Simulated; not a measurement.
Theory: DFT PBE, scalar-relativistic, plane waves, PAW. All cells share a 420 eV cutoff and Γ-centred k meshes spaced about 0.3 Å⁻¹ or finer (0.25 for metals, 2π included). No spin polarisation.

All energies are static (0 K, no zero-point motion).

Two relaxed structures of Zr₂BW₅:

1.

```xyz
16
Lattice="-5.1769 5.1769 2.5497 5.1769 -5.1769 2.5497 5.1769 5.1769 -2.5497" Properties=species:S:1:pos:R:3 pbc="T T T"
Zr    6.9583    1.7815    0.0000
Zr   -1.7815    3.3954    2.5497
Zr    3.3954    1.7815    2.5497
Zr    1.7815    3.3954    0.0000
B     0.0000    0.0000    1.2749
B     0.0000    0.0000    3.8246
W     3.3272    4.5561    2.5497
W     4.5561    3.3272    0.0000
W     1.8497    0.6208    0.0000
W     0.6208    1.8497    2.5497
W     1.8497   -0.6208    2.5497
W     0.6208    8.5041    0.0000
W     5.1769    0.0000    1.2749
W     0.0000    5.1769    1.2749
W     3.3272    5.7977    0.0000
W     4.5561   -3.3272    2.5497
```

2.

```xyz
8
Lattice="-1.5815 1.5815 13.3130 1.5815 -1.5815 13.3130 1.5815 1.5815 -13.3130" Properties=species:S:1:pos:R:3 pbc="T T T"
Zr    0.0000    0.0000   10.8772
Zr    0.0000    0.0000   15.7489
B     0.0000    0.0000   13.3130
W     0.0000    0.0000   22.3194
W     0.0000    0.0000    7.4946
W     0.0000    0.0000    0.0000
W     0.0000    0.0000    4.3067
W     0.0000    0.0000   19.1315
```

Problem. Which is lower in energy, and by how much?

Solution. Cell 2 is lower, by 0.46 eV/atom. Cell 1 has space group I4/mcm (No. 140), 17.1 Å³/atom and no gap on its mesh; cell 2 has space group I4/mmm (No. 139), 16.6 Å³/atom and no gap. Counting W or Zr atoms around B (for each partner element, those within 1.25 times its shortest distance or 1.15 times the sum of covalent radii, where it is the nearest in units of that sum or under 1.3), cell 1 has B 8 and cell 2 has B 6. Both come from trial cells of a structure search.

These runs have no spin–orbit coupling, which can matter for W. Trial moments fell under 0.15 μB along the way in I4/mcm and I4/mmm; another start might hold them. With atoms moved at random, cell 2 came back. Cell 1 had no clear such test and can be a saddle point.

Wall times with 8 to 16 atoms in the input, where recorded: PBE single point (2 runs), 41 to 44 s each; PBE cell relaxation (2 runs), 4.4 to 6.2 min each. They ran on one thread of AMD EPYC 9R45 (Zen 5). Launch command: `dft run input.yaml --threads 1 --pin off --max-ram 2560MiB --backend cpu --events-out ev --progress --plain --runs-dir out`. Each time covers all that its run computed. The hosts were shared, and the program was a development build.
